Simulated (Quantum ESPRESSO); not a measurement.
# BP (F-43m): modes at Γ and the response to a field, part 2 of 5

Aim: the zone-centre modes of BP (F-43m).

Quantum ESPRESSO 7.5; DFT PBE, scalar-relativistic, plane waves, PseudoDojo norm-conserving pseudopotentials.

So far. Step 2 (A first look): A gap of 1.3 eV opens on this mesh, so the crystal is taken as an insulator; the start stands at 1.1 GPa. Step 4 (Self-consistent run for the response): The cell stands at 0.002 GPa, close enough for phonons.

## (5) Linear response at Γ

At q = 0 one unit cell holds all displacements; symmetry groups them into irreducible representations that are solved one by one. The response to a field gives ε∞ and the Born charges, which polar modes need.

Input file ph.in:

```
phonons
 &inputph
    prefix='x',
    outdir='./tmp',
    fildyn='g.dyn',
    tr2_ph=1.0d-18,
    epsil=.true.,
 /
0.000000000000 0.000000000000 0.000000000000
```

Started as:

```console
> OMP_NUM_THREADS=1 mpirun -n 4 ph.x -nk 4 -in ph.in > ph.out
```

The log of the run:

```text
[banners, grids, parts of the stress and lines that vanish by symmetry left out]
[banner, memory and clock lines left out]
Program PHONON v.7.5

     ./tmp/x.save/

     IMPORTANT: XC functional enforced from input :
     Exchange-correlation= PBE
                           (   1   4   3   4   0   0   0)
     Any further DFT definition will be discarded
     Please, verify this is what you really want

     G-vector sticks info

     Reading collected, re-writing distributed wavefunctions in ./tmp/

     Number and degeneracy of irreps per q-point
       N         xq(1)         xq(2)         xq(3)   N irreps
       1   0.000000000   0.000000000   0.000000000       2
        3   3

     Calculation of q =    0.0000000   0.0000000   0.0000000

     phonons

     bravais-lattice index     =            2
     lattice parameter (alat)  =       8.5931  a.u.
     unit-cell volume          =     158.6315 (a.u.)^3
     number of atoms/cell      =            2
     number of atomic types    =            2
     kinetic-energy cut-off    =      84.0000  Ry
     charge density cut-off    =     336.0000  Ry
     convergence threshold     =      1.0E-18
     beta                      =       0.7000
     number of iterations used =            4
     Exchange-correlation= PBE
                           (   1   4   3   4   0   0   0)

     celldm(1)=    8.59310  celldm(2)=    0.00000  celldm(3)=    0.00000
     celldm(4)=    0.00000  celldm(5)=    0.00000  celldm(6)=    0.00000

     crystal axes: (cart. coord. in units of alat)
               a(1) = ( -0.5000  0.0000  0.5000 )
               a(2) = (  0.0000  0.5000  0.5000 )
               a(3) = ( -0.5000  0.5000  0.0000 )

     reciprocal axes: (cart. coord. in units 2 pi/alat)
               b(1) = ( -1.0000 -1.0000  1.0000 )
               b(2) = (  1.0000  1.0000  1.0000 )
               b(3) = ( -1.0000  1.0000 -1.0000 )

     Atoms inside the unit cell:

     Cartesian axes

     site n.  atom      mass           positions (alat units)
        1  B      10.8100   tau(    1) = (    0.00000    0.00000    0.00000  )
        2  P      30.9738   tau(    2) = (   -0.25000    0.25000    0.25000  )

     Computing dynamical matrix for
                    q = (   0.0000000   0.0000000   0.0000000 )

     25 Sym.Ops. (with q -> -q+G )

     G cutoff =  628.4621  (  16529 G-vectors)     FFT grid: ( 36, 36, 36)
     number of k points=    72
                       cart. coord. in units 2pi/alat
        k(    1) = (   0.0000000   0.0000000   0.0000000), wk =   0.0011574
        k(    2) = (  -0.0833333   0.0833333  -0.0833333), wk =   0.0092593
        k(    3) = (  -0.1666667   0.1666667  -0.1666667), wk =   0.0092593
        [... further k-points left out ...]

     PseudoPot. # 1 for B  read from file:
     ./pseudo/B.upf
     Pseudo is Norm-conserving + core correction, Zval =  3.0
     Using radial grid of 1534 points,  4 beta functions with:
                l(1) =   0
                l(2) =   0
                l(3) =   1
                l(4) =   1

     PseudoPot. # 2 for P  read from file:
     ./pseudo/P.upf
     Pseudo is Norm-conserving + core correction, Zval =  5.0
     Using radial grid of 1298 points,  6 beta functions with:
                l(1) =   0
                l(2) =   0
                l(3) =   1
                l(4) =   1
                l(5) =   2
                l(6) =   2

     Mode symmetry, T_d (-43m)  point group:

     Electric field:
     Dielectric constant
     Born effective charges as d Force / d E

     Atomic displacements:
     There are    2 irreducible representations

     Representation     1      3 modes -  To be done

     Representation     2      3 modes -  To be done

     Alpha used in Ewald sum =   2.8000

     Electric Fields Calculation

      iter #   1   av.it.:   6.4
      thresh= 1.000E-02 alpha_mix =  0.700 |ddv_scf|^2 =  5.290E-08

      iter #   2   av.it.:  11.8
      thresh= 2.300E-05 alpha_mix =  0.700 |ddv_scf|^2 =  1.666E-09

      iter #   3   av.it.:  11.6
      thresh= 4.082E-06 alpha_mix =  0.700 |ddv_scf|^2 =  1.162E-10

      iter #   4   av.it.:  11.3
      thresh= 1.078E-06 alpha_mix =  0.700 |ddv_scf|^2 =  6.671E-13

      iter #   5   av.it.:  11.5
      thresh= 8.168E-08 alpha_mix =  0.700 |ddv_scf|^2 =  2.160E-14

      iter #   6   av.it.:  11.8
      thresh= 1.470E-08 alpha_mix =  0.700 |ddv_scf|^2 =  1.172E-16

      iter #   7   av.it.:  11.4
      thresh= 1.083E-09 alpha_mix =  0.700 |ddv_scf|^2 =  5.618E-18

      iter #   8   av.it.:  11.4
      thresh= 2.370E-10 alpha_mix =  0.700 |ddv_scf|^2 =  8.737E-20

     End of electric fields calculation

          Dielectric constant in cartesian axis

          (       9.144424334      -0.000000000      -0.000000000 )
          (      -0.000000000       9.144424334      -0.000000000 )
          (      -0.000000000      -0.000000000       9.144424334 )

          Effective charges (d Force / dE) in cartesian axis without acoustic sum rule applied (asr)

           atom    1  B     Mean Z*:       -0.50235
      Ex  (       -0.50235        0.00000       -0.00000 )
      Ey  (       -0.00000       -0.50235       -0.00000 )
      Ez  (       -0.00000       -0.00000       -0.50235 )
           atom    2  P     Mean Z*:        0.49894
      Ex  (        0.49894       -0.00000       -0.00000 )
      Ey  (       -0.00000        0.49894        0.00000 )
      Ez  (       -0.00000        0.00000        0.49894 )

          Effective charges Sum: Mean:       -0.00342
             -0.00342       -0.00000       -0.00000
             -0.00000       -0.00342        0.00000
             -0.00000       -0.00000       -0.00342

          Effective charges (d Force / dE) in cartesian axis with asr applied:
           atom    1  B     Mean Z*:       -0.50064
      E*x (       -0.50064        0.00000       -0.00000 )
      E*y (        0.00000       -0.50064       -0.00000 )
      E*z (       -0.00000       -0.00000       -0.50064 )
           atom    2  P     Mean Z*:        0.50064
      E*x (        0.50064       -0.00000        0.00000 )
      E*y (       -0.00000        0.50064        0.00000 )
      E*z (        0.00000        0.00000        0.50064 )

     Representation #   1 modes #   1   2   3

     Self-consistent Calculation

      iter #   1   av.it.:   6.6
      thresh= 1.000E-02 alpha_mix =  0.700 |ddv_scf|^2 =  4.085E-08

      iter #   2   av.it.:  11.8
      thresh= 2.021E-05 alpha_mix =  0.700 |ddv_scf|^2 =  1.169E-09

      iter #   3   av.it.:  11.5
      thresh= 3.420E-06 alpha_mix =  0.700 |ddv_scf|^2 =  8.222E-11

      iter #   4   av.it.:  11.2
      thresh= 9.067E-07 alpha_mix =  0.700 |ddv_scf|^2 =  1.618E-13

      iter #   5   av.it.:  11.4
      thresh= 4.022E-08 alpha_mix =  0.700 |ddv_scf|^2 =  8.455E-15

      iter #   6   av.it.:  11.6
      thresh= 9.195E-09 alpha_mix =  0.700 |ddv_scf|^2 =  2.627E-17

[...]
End of self-consistent calculation

     Convergence has been achieved

     Representation #   2 modes #   4   5   6

     Self-consistent Calculation

[...]
iter #   2   av.it.:  12.1
      thresh= 1.933E-05 alpha_mix =  0.700 |ddv_scf|^2 =  1.860E-10

      iter #   3   av.it.:  11.9
      thresh= 1.364E-06 alpha_mix =  0.700 |ddv_scf|^2 =  1.507E-11

      iter #   4   av.it.:  12.0
      thresh= 3.882E-07 alpha_mix =  0.700 |ddv_scf|^2 =  7.511E-14

      iter #   5   av.it.:  11.9
      thresh= 2.741E-08 alpha_mix =  0.700 |ddv_scf|^2 =  3.006E-15

      iter #   6   av.it.:  12.2
      thresh= 5.483E-09 alpha_mix =  0.700 |ddv_scf|^2 =  1.779E-17

      iter #   7   av.it.:  11.4
      thresh= 4.217E-10 alpha_mix =  0.700 |ddv_scf|^2 =  1.094E-18

      iter #   8   av.it.:  11.7
      thresh= 1.046E-10 alpha_mix =  0.700 |ddv_scf|^2 =  9.570E-21

     End of self-consistent calculation

     Convergence has been achieved

     Number of q in the star =    1
     List of q in the star:
          1   0.000000000   0.000000000   0.000000000

          Dielectric constant in cartesian axis

          (       9.144424334      -0.000000000      -0.000000000 )
          (      -0.000000000       9.144424334      -0.000000000 )
          (      -0.000000000      -0.000000000       9.144424334 )

          Effective charges (d Force / dE) in cartesian axis without acoustic sum rule applied (asr)

           atom    1  B     Mean Z*:       -0.50235
      Ex  (       -0.50235        0.00000       -0.00000 )
      Ey  (       -0.00000       -0.50235       -0.00000 )
      Ez  (       -0.00000       -0.00000       -0.50235 )
           atom    2  P     Mean Z*:        0.49894
      Ex  (        0.49894       -0.00000       -0.00000 )
      Ey  (       -0.00000        0.49894        0.00000 )
      Ez  (       -0.00000        0.00000        0.49894 )

          Effective charges Sum: Mean:       -0.00342
             -0.00342       -0.00000       -0.00000
             -0.00000       -0.00342        0.00000
             -0.00000       -0.00000       -0.00342

          Effective charges (d Force / dE) in cartesian axis with asr applied:
           atom    1  B     Mean Z*:       -0.50064
      E*x (       -0.50064        0.00000       -0.00000 )
      E*y (        0.00000       -0.50064       -0.00000 )
      E*z (       -0.00000       -0.00000       -0.50064 )
           atom    2  P     Mean Z*:        0.50064
      E*x (        0.50064       -0.00000        0.00000 )
      E*y (       -0.00000        0.50064        0.00000 )
      E*z (        0.00000        0.00000        0.50064 )

     Diagonalizing the dynamical matrix

     q = (    0.000000000   0.000000000   0.000000000 )

 **************************************************************************
     freq (    1) =      -0.025024 [THz] =      -0.834700 [cm-1]
     freq (    2) =      -0.025024 [THz] =      -0.834700 [cm-1]
     freq (    3) =      -0.025024 [THz] =      -0.834700 [cm-1]
     freq (    4) =      23.981882 [THz] =     799.949462 [cm-1]
     freq (    5) =      23.981882 [THz] =     799.949462 [cm-1]
     freq (    6) =      23.981882 [THz] =     799.949462 [cm-1]
 **************************************************************************

     Mode symmetry, T_d (-43m)  point group:

     freq (   1-   3) =         -0.8  [cm-1]   --> T_2  G_15 P_4   I+R
     freq (   4-   6) =        799.9  [cm-1]   --> T_2  G_15 P_4   I+R
```

Elapsed: 46 s, on 4 MPI ranks of AMD EPYC 9R14 (Zen 4), shared host; 3 min of CPU time.

Numbers from this step:

| Property | Result |
| --- | --- |
| miss of the charge sum rule | 0.003410 e |
| largest acoustic frequency at the zone centre before the sum rule | -0.83 cm⁻¹ |
| highest optical zone-centre mode (no LO-TO term) | 800.0 cm⁻¹ |
| lowest optical zone-centre mode | 800.0 cm⁻¹ |
| mean high-frequency dielectric constant | 9.144 |
| largest Born charge in size (third of the trace) | 0.5024 e |

Born charge (rows field, columns displacement), before the sum rule (e), principal values of the symmetric part by kind of site:

| atom | atoms with these values | low | middle | high | mean |
| --- | --- | --- | --- | --- | --- |
| B1 | 1 | -0.5024 | -0.5024 | -0.5024 | -0.5024 |
| P2 | 1 | 0.4989 | 0.4989 | 0.4989 | 0.4989 |

In full for B1:

```
-0.5024  0.0000  0.0000
 0.0000 -0.5024  0.0000
 0.0000  0.0000 -0.5024
```

High-frequency dielectric tensor:

```
9.14 0.00 0.00
0.00 9.14 0.00
0.00 0.00 9.14
```

The acoustic modes at Γ come out as far as 0.8 cm⁻¹ from zero, where they should vanish, a small numerical error; the Born charges miss their sum rule by 0.0034 e, which is good.

## (6) Modes with the sum rule

A rigid shift of the crystal must cost nothing, but grids and finite bases break this; the acoustic sum rule is imposed before the matrix is diagonalised again. With Born charges the intensities follow, and the static dielectric tensor.

Input file dynmat.in:

```
 &input
    fildyn='g.dyn',
    asr='simple',
    fileig='dynmat.eig',
    lperm=.true.,
 /
```

Started as:

```console
> dynmat.x -in dynmat.in > dynmat.out
```

The log of the run:

```text
[banner, memory and clock lines left out]
Program DYNMAT v.7.5

     Reading Dynamical Matrix from file g.dyn
     ...Force constants read
     ...epsilon and Z* read
     A direction for q was not specified:TO-LO splitting will be absent

     Polarizability (A^3 units)
     multiply by 0.269193 for Clausius-Mossotti correction
        15.235030   -0.000000   -0.000000
        -0.000000   15.235030   -0.000000
        -0.000000   -0.000000   15.235030

     IR activities are in (D/A)^2/amu units

# mode   [cm-1]    [THz]      IR
    1      0.00    0.0000    0.0000
    2      0.00    0.0000    0.0000
    3      0.00    0.0000    0.0000
    4    799.95   23.9819    0.7216
    5    799.95   23.9819    0.7216
    6    799.95   23.9819    0.7216

Electronic dielectric permittivity tensor (relative, adimensional)
         9.144424   -0.000000   -0.000000
        -0.000000    9.144424   -0.000000
        -0.000000   -0.000000    9.144424

 ... with zone-center polar mode contributions
         9.246742   -0.000000   -0.000000
        -0.000000    9.246742    0.000000
        -0.000000    0.000000    9.246742
```

Wall time 0.73 s (1 thread).

Numbers from this step:

| Quantity | Value |
| --- | --- |
| mean static dielectric constant | 9.247 |

Unit eigenvectors of the mass-weighted matrix after the sum rule; no LO-TO term. Modes at Γ, with each element's share of the kinetic energy:

```
mode  frequency (cm⁻¹)  symmetry  B %  P %
   1               0.0  acoustic   26   74
   2               0.0  acoustic   26   74
   3               0.0  acoustic   26   74
   4             800.0        T2   74   26
   5             800.0        T2   74   26
   6             800.0        T2   74   26
```

Displacements in mode 5 (800.0 cm⁻¹), the largest set to 1:
```
B1   0.00  1.00  0.00
P2   0.00 -0.35  0.00
```

Degenerate modes summed, no LO-TO term. Infrared lines, with heights relative to the strongest:

```
position (cm⁻¹)  lines merged  label  IR intensity, relative
            800             3     T2                     100
```

Static dielectric tensor (ions relaxed, fixed cell):

```
9.25 0.00 0.00
0.00 9.25 0.00
0.00 0.00 9.25
```

The rule moves no optical mode by more than 0.1 cm⁻¹.

(Part 2 of 5 ends here.)

[Host names and launcher messages were left out of these logs when they were recorded.]

[Logs are printed without paths, hosts, clocks, repeated set-up lines and the standing remarks that a program may print on its own settings, such as how far it seeks lower states.]

[Hosts, paths, dates, database ids (printed as entryN), source tags and the programs' standing remarks are cut or masked in the printed files.]
